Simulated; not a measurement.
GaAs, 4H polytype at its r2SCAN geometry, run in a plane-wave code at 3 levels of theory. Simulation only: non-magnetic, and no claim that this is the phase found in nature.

The PBE+SOC input:
```yaml
crystal:
  lattice:
    - [4.0013307763, 0.0, 0.0]
    - [-2.0006653882, 3.4652541012, 0.0]
    - [0.0, 0.0, 13.1198157037]
  atoms:
    - { symbol: Ga, position: [0.0, 0.0, 0.0003620022] }
    - { symbol: Ga, position: [0.3333333333, 0.6666666667, 0.2498574624] }
    - { symbol: Ga, position: [0.0, 0.0, 0.5003620022] }
    - { symbol: Ga, position: [0.6666666667, 0.3333333333, 0.7498574624] }
    - { symbol: As, position: [0.0, 0.0, 0.187027418] }
    - { symbol: As, position: [0.3333333333, 0.6666666667, 0.4377531173] }
    - { symbol: As, position: [0.0, 0.0, 0.687027418] }
    - { symbol: As, position: [0.6666666667, 0.3333333333, 0.9377531173] }
kpoints:
  mp_grid: { grid: [12, 12, 2] }
  band_path:
    path:
      - [0.0, 0.0, 0.0]
      - [0.5, 0.0, 0.0]
      - [0.3333333333, 0.3333333333, 0.0]
      - [0.0, 0.0, 0.5]
      - [0.5, 0.0, 0.5]
      - [0.3333333333, 0.3333333333, 0.5]
    npoints: 1
hamiltonian:
  xc: pbe
scf:
  occupations: { method: fermi_dirac, width: 0.02 }
  n_extra_bands: 12
magnetization:
  noncollinear: true
  spin_orbit: true
output:
  forces: true
  stress: true
  eigenvalues: true
```

Main results, then, where recorded, the levels near the gap in eV from the Fermi energy (columns number the bands from 0), one row a point of the path (Γ, M, K, A, L, H):
```
Crystal: 8 atoms, lattice volume = 181.914 Å³
Symmetry: 12 space group operations + 12 with time reversal
Magnetic group: BNS 186.204 (UNI 1434)
```
```
Basis set: ecut = 420 eV, 3583 PW (Γ)
k-points: 38 of 288
SCF 1 converged in 9 iterations: F = -34560.163336 eV  dr2 = 5.03e-8
Free energy (F): -34560.163336 eV
Fermi energy:    8.431166 eV
--- Forces (eV/Å), atoms counted from 1 ---
  atom   1  Ga      0.00000      0.00000      0.00121
  atom   2  Ga      0.00000      0.00000      0.00327
  atom   3  Ga      0.00000      0.00000      0.00121
  atom   4  Ga      0.00000      0.00000      0.00327
  atom   5  As      0.00000      0.00000    -0.00462
  atom   6  As      0.00000      0.00000      0.00013
  atom   7  As      0.00000      0.00000    -0.00462
  atom   8  As      0.00000      0.00000      0.00013
--- Stress (GPa, compression-positive) ---
        2.705548       0.000000       0.000000
        0.000000       2.705548       0.000000
        0.000000       0.000000       2.820599
  P = ⅓ Tr σ = 2.7439 GPa (27.439 kbar)
```
```tsv
band_106	band_107	band_108	band_109	band_110	band_111	band_112	band_113	band_114	band_115	band_116	band_117
-0.553	-0.553	-0.238	-0.238	-0.183	-0.183	0.182	0.182	0.545	0.545	0.993	0.993
-2.289	-2.289	-1.822	-1.822	-1.446	-1.446	0.759	0.759	0.899	0.899	1.147	1.147
-2.606	-2.606	-2.579	-2.564	-1.983	-1.983	1.862	1.862	2.633	2.633	2.633	2.677
-0.638	-0.638	-0.420	-0.420	-0.420	-0.420	0.697	0.697	0.697	0.697	1.373	1.373
-2.462	-2.462	-1.762	-1.762	-1.762	-1.762	1.184	1.184	1.184	1.184	1.723	1.723
-2.697	-2.697	-2.398	-2.398	-2.369	-2.369	1.894	1.894	1.912	1.912	3.040	3.040
```

The PBE+SOC gap is direct at Γ: 0.36 eV.

r2SCAN. Against the first input these blocks differ (the band path and keys that only write files left aside):
```yaml
hamiltonian:
  xc: r2scan
scf:
  occupations: { method: fixed }
  n_extra_bands: 6
```
(magnetization left out)

```
Basis set: ecut = 500 eV, 4673 PW (Γ)
k-points: 38 of 288
SCF 1 converged in 8 iterations: F = -34622.986851 eV  dr2 = 5.34e-9
Free energy (F): -34622.986851 eV
Fermi energy:    7.893499 eV
--- Forces (eV/Å), atoms counted from 1 ---
  atom   1  Ga      0.00000      0.00000      0.00209
  atom   2  Ga      0.00000      0.00000    -0.00052
  atom   3  Ga      0.00000      0.00000      0.00209
  atom   4  Ga      0.00000      0.00000    -0.00052
  atom   5  As      0.00000      0.00000    -0.00349
  atom   6  As      0.00000      0.00000      0.00191
  atom   7  As      0.00000      0.00000    -0.00349
  atom   8  As      0.00000      0.00000      0.00191
--- Stress (GPa, compression-positive) ---
       -0.046741       0.000000       0.000000
        0.000000      -0.046741       0.000000
        0.000000       0.000000       0.096849
  P = ⅓ Tr σ = 0.0011 GPa (0.011 kbar)
```
```tsv
band_53	band_54	band_55	band_56	band_57	band_58
-0.088	0.000	0.000	0.973	1.208	1.667
-2.119	-1.558	-1.218	1.401	1.496	1.727
-2.371	-2.371	-1.757	2.523	3.278	3.278
-0.241	-0.241	-0.241	1.363	1.363	2.072
-2.207	-1.528	-1.528	1.776	1.776	2.369
-2.477	-2.165	-2.165	2.502	2.502	3.737
```

With r2SCAN the gap is 0.97 eV and direct, at Γ. The mean stress is close to zero (0.00 GPa).

Problem. In the first input these blocks are replaced (the band path and keys that only write files left aside):
```yaml
kpoints:
  mp_grid: { grid: [6, 6, 2] }
hamiltonian:
  xc: hse06
scf:
  occupations: { method: fixed }
  n_extra_bands: 6
```
(magnetization left out)
What comes out?

Solution.
```
Basis set: ecut = 420 eV, 3583 PW (Γ)
k-points: 14 of 72
SCF 1 stopped early in 5 iterations: F = -34559.286834 eV  dr2 = 3.24e-6
Exchange kernel: α = 0.2500, screened, ω = 0.2079 Å⁻¹, Wigner–Seitz truncation, v(0) = 1046.7679 eV·Å³, q-mesh 6×6×2
SCF 2 stopped early in 7 iterations: F = -34566.342075 eV  dr2 = 2.27e-6
hybrid outer 1: dexx = +4.733e-2 eV, tail = 3.07e-4 eV
SCF 3 converged in 7 iterations: F = -34566.342367 eV  dr2 = 1.08e-9
hybrid outer 2: dexx = +7.390e-6 eV, tail = 1.74e-7 eV, Δε = 3.12e-3 eV, ΔF = 4.65e-4 eV/Å
SCF 4 converged in 2 iterations: F = -34566.342367 eV  dr2 = 1.32e-9
hybrid outer 3: dexx = +4.439e-9 eV, tail = 5.08e-9 eV, Δε = 4.63e-5 eV, ΔF = 3.45e-5 eV/Å
Free energy (F): -34566.342367 eV
Fermi energy:    7.741708 eV
--- Forces (eV/Å), atoms counted from 1 ---
  atom   1  Ga      0.00000      0.00000    -0.01194
  atom   2  Ga      0.00000      0.00000      0.00473
  atom   3  Ga      0.00000      0.00000    -0.01194
  atom   4  Ga      0.00000      0.00000      0.00473
  atom   5  As      0.00000      0.00000      0.00965
  atom   6  As      0.00000      0.00000    -0.00245
  atom   7  As      0.00000      0.00000      0.00965
  atom   8  As      0.00000      0.00000    -0.00245
--- Stress (GPa, compression-positive) ---
        0.630939       0.000000       0.000000
        0.000000       0.630939       0.000000
        0.000000       0.000000       0.577032
  P = ⅓ Tr σ = 0.6130 GPa (6.130 kbar)
```
```tsv
band_53	band_54	band_55	band_56	band_57	band_58
-0.087	0.000	0.000	1.366	1.574	2.062
-2.213	-1.625	-1.274	1.756	1.847	2.068
-2.480	-2.480	-1.828	2.906	3.694	3.694
-0.249	-0.249	-0.249	1.738	1.738	2.488
-2.302	-1.599	-1.599	2.134	2.134	2.748
-2.595	-2.266	-2.266	2.857	2.857	4.191
```
The HSE06 gap is direct at Γ: 1.37 eV. At this geometry HSE06 finds +0.6 GPa, compression counted positive: its own equilibrium volume is larger. (The program warns that its thresholds are loose for a hybrid's stress.)

The hybrids run on coarser meshes, which limits their stresses and small splittings of levels.

Totals of different functionals, or with and without spin-orbit coupling, can't be compared.

Only the levels marked +SOC include spin-orbit coupling.

Time and hardware: 6 timed runs behind this (inputs of 8 atoms) took 11 to 82 s of wall time each (median 38 s), on 2 threads of AMD EPYC 7R13 (Zen 3), plus one NVIDIA H100 GPU for 2 of the runs. Of these: PBE band structure, 30 s on 2 threads; r2SCAN single point, 32 s on 2 threads; r2SCAN relaxation, 44 s on 2 threads; PBE relaxation, 71 s on 2 threads; HSE06 single point, 82 s on one NVIDIA H100 GPU, with 2 threads. The times give a sense of scale, and aren't a controlled comparison. The hosts were shared with other jobs. The program was a development build.
